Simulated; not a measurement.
This guess for Lu2AlN3 is about to be relaxed.

```
CELL_PARAMETERS angstrom
2.61939 -4.39903 0.00000
2.61939 4.39903 0.00000
0.00000 0.00000 4.06443
ATOMIC_POSITIONS crystal
Lu 0.50000 0.00000 0.50000
Lu 0.00000 0.50000 0.50000
Al 0.00000 0.00000 0.00000
N 0.66109 0.33891 0.00000
N 0.33891 0.66109 0.00000
N 0.50000 0.50000 0.50000
```

Theory: DFT PBE, scalar-relativistic, plane waves, PAW. Cutoff 420 eV, Gaussian smearing, Γ-centred meshes. Cell and atoms relax first on a coarse mesh and then on a finer one. In between, the cell is made exact in the group found at 0.06 Å. In metals the finer mesh still leaves noise of several meV/atom or more. The steps can't lower the symmetry of their start. No spin polarisation.

A guess keeps its type if space group and coordination stay and the shape of the cell changes little (axis ratios within about 15 %, angles within 6°); the volume may change.

Task: Does it keep its structure type, or change into something else?

Result: It doesn't keep its type. The symmetry stays Cmmm (No. 65). The volume per atom shrinks by 3.3 %, from 15.6 to 15.1 Å³. The shortest distance goes from 2.48 Å (N–N) to 1.76 Å (Al–N). Counting neighbours within 15 % of an atom's shortest distance, the start has Al 18, Lu 8, N 7/8 and the end Al 2, Lu 6, N 1/4. In detail, at the end Lu is surrounded by 4 N at 2.33 Å, 2 N at 2.65 Å, 2 Lu at 3.02 Å and 4 Al at 3.16 Å; Al is surrounded by 2 N at 1.76 Å and 8 Lu at 3.16 Å; around N on a site of symmetry m2m lie 1 Al at 1.76 Å and 4 Lu at 2.33 Å; 1 more site not described.

```yaml
crystal:
  lattice:
    - [3.02142, -4.35882, 0.00000]
    - [3.02142, 4.35882, 0.00000]
    - [0.00000, 0.00000, 3.43914]
  atoms:
    - { symbol: Lu, position: [0.50000, 0.00000, 0.50000] }
    - { symbol: Lu, position: [0.00000, 0.50000, 0.50000] }
    - { symbol: Al, position: [0.00000, 0.00000, 0.00000] }
    - { symbol: N, position: [0.79823, 0.20177, 0.00000] }
    - { symbol: N, position: [0.20177, 0.79823, 0.00000] }
    - { symbol: N, position: [0.50000, 0.50000, 0.50000] }
```

The last run used an 8×8×12 mesh (in the run's order of axes) for its 6-atom cell and Gaussian smearing of 0.10 eV. Symmetry constrained the relaxation, so the result can be a saddle point. Another cell of Lu2AlN3 relaxed alike, in R-3m, lies 121 meV/atom lower, so this cell isn't the stable form at this level.

In counts of neighbours, a slash parts the counts of unlike sites.

Wall time of the runs with 6 atoms in the input, where recorded: PBE single point, 7.2 s; PBE cell relaxation (4 runs), 19 s to 4.7 min each. They ran on one thread of Arm Neoverse V1. Launch command: `dft run input.yaml --threads 1 --pin off --max-ram 2560MiB --backend cpu --events-out ev --progress --plain --runs-dir out`. Each time covers all that its run computed. The hosts were shared, and the program was a development build.
